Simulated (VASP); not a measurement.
ZrH:

```
Zr H
1.0
     2.19500   -2.22500    0.00000
     2.19500    2.22500    0.00000
     0.00000    0.00000    4.79000
Zr H
2 2
Direct
  0.50000 0.00000 0.00000
  0.00000 0.50000 0.50000
  0.00000 0.00000 0.25000
  0.00000 0.00000 0.75000
```

The cell was built by a generator and needn't be a form met in nature.

| Item | Value |
| --- | --- |
| Program | VASP 6.6.1 |
| Task | relaxation of cell and atoms |
| Functional | PBE |
| Potentials or basis | VASP PAW PBE potentials, release 64 (Zr_sv, H) |
| Cutoff | 520 eV |
| k mesh | 7 × 7 × 4 |
| Occupations | gaussian, width 0.15 eV |
| Spin | no spin polarisation |

At the start: pressure 16.2 GPa; volume 11.70 Å³/atom.

Task: Where does the relaxation end?

Result: Over 3 steps the energy falls by 66.8 meV/atom and the volume is 13.12 Å³/atom (+12.2 %); space group Cccm (No. 66, to 0.05 Å).

Step by step:
```csv
step,energy change (eV),largest force (eV/Å),pressure (GPa),volume (Å³)
1,0.0000,0.0000,16.20,46.79
2,-0.2182,0.0000,-5.20,55.26
3,-0.2673,0.0000,-0.10,52.48
```

Final structure:
```cif
data_structure
_symmetry_space_group_name_H-M 'P 1'
_symmetry_Int_Tables_number 1
_cell_length_a 3.2394
_cell_length_b 3.2394
_cell_length_c 5.0019
_cell_angle_alpha 90.000
_cell_angle_beta 90.000
_cell_angle_gamma 90.824
_cell_volume 52.48
loop_
_atom_site_label
_atom_site_type_symbol
_atom_site_fract_x
_atom_site_fract_y
_atom_site_fract_z
_atom_site_occupancy
Zr1 Zr 0.50000 0.00000 0.00000 1
Zr2 Zr 0.00000 0.50000 0.50000 1
H1 H 0.00000 0.00000 0.25000 1
H2 H 0.00000 0.00000 0.75000 1
```

Cost: the PBE cell relaxation behind this (4 atoms in its input) took 44 s on one MPI rank of Intel Xeon Platinum 8375C (Ice Lake). Command: `mpirun -np 1 vasp_std > vasp.out`. The host was shared with other jobs.
